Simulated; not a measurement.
The calculation used DFT PBE, scalar-relativistic, plane waves, PAW. Cutoff 420 eV, Γ-centred meshes of about 0.25 Å⁻¹ or finer for metals and 0.3 Å⁻¹ for insulators (2π included), Gaussian smearing. No spin polarisation.

These are static total energies at zero pressure.

Two relaxed structures of In4Te3:

A.

```
In Te
1.0
     4.59917    0.00000    0.00000
    -2.29959    3.98300    0.00000
     0.00000    0.00000   13.71726
In Te
4 3
Direct
  0.00000 0.00000 0.39554
  0.00000 0.00000 0.60446
  0.33333 0.66667 0.12657
  0.66667 0.33333 0.87343
  0.33333 0.66667 0.69845
  0.66667 0.33333 0.30155
  0.00000 0.00000 0.00000
```

B.

```
In Te
1.0
    -4.78834    4.78834    4.78834
     4.78834   -4.78834    4.78834
     4.78834    4.78834   -4.78834
In Te
8 6
Cartesian
  0.6860 0.6860 0.6860
  1.7081 6.4965 -1.7081
  -0.6860 4.1023 0.6860
  0.6860 -0.6860 4.1023
  4.1023 0.6860 -0.6860
  3.0802 3.0802 3.0802
  6.4965 -1.7081 1.7081
  -1.7081 1.7081 6.4965
  0.0000 7.1825 1.1971
  1.1971 0.0000 7.1825
  3.5913 0.0000 2.3942
  0.0000 2.3942 3.5913
  2.3942 3.5913 0.0000
  7.1825 1.1971 0.0000
```

**Question.** Which is lower in energy, and by how much?

**Answer.** A is lower, by 50 meV/atom. A has space group P-3m1 (No. 164), 35.9 Å³/atom and no gap on its mesh; B has space group I-43d (No. 220), 31.4 Å³/atom and no gap. Counting Te atoms around In (those within 1.25 times the shortest such distance or 1.15 times the sum of covalent radii, 1.27 where that leaves under three; a plus sign parts nearer from farther groups; a slash parts the counts of unlike sites), A has In 3/3+3 and B has In 6. The lower one is the more open, so pressure narrows the difference. Both come from trial cells of a structure search. The part of the Crystallography Open Database at hand lists In4Te3 in space group No. 58, which no cell shown has.

Spin–orbit coupling, which can matter for Te, is left out. The zero gap of P-3m1 may come from the functional, which often closes small gaps, or the cell may be a true semimetal. With atoms moved at random, A came back. B had no clear such test and can be a saddle point.

Cost: of two of the runs behind this (PBE cell relaxation; inputs of 7 to 14 atoms), the shorter took 2.8 min of wall time and the longer 4 min, on one thread of Intel Xeon 6975P-C (Granite Rapids). Launch command: `dft run input.yaml --threads 1 --pin off --max-ram 2560MiB --backend cpu --events-out ev --progress --plain --runs-dir out`. The hosts were shared, so the times are rough. The program was a development build.
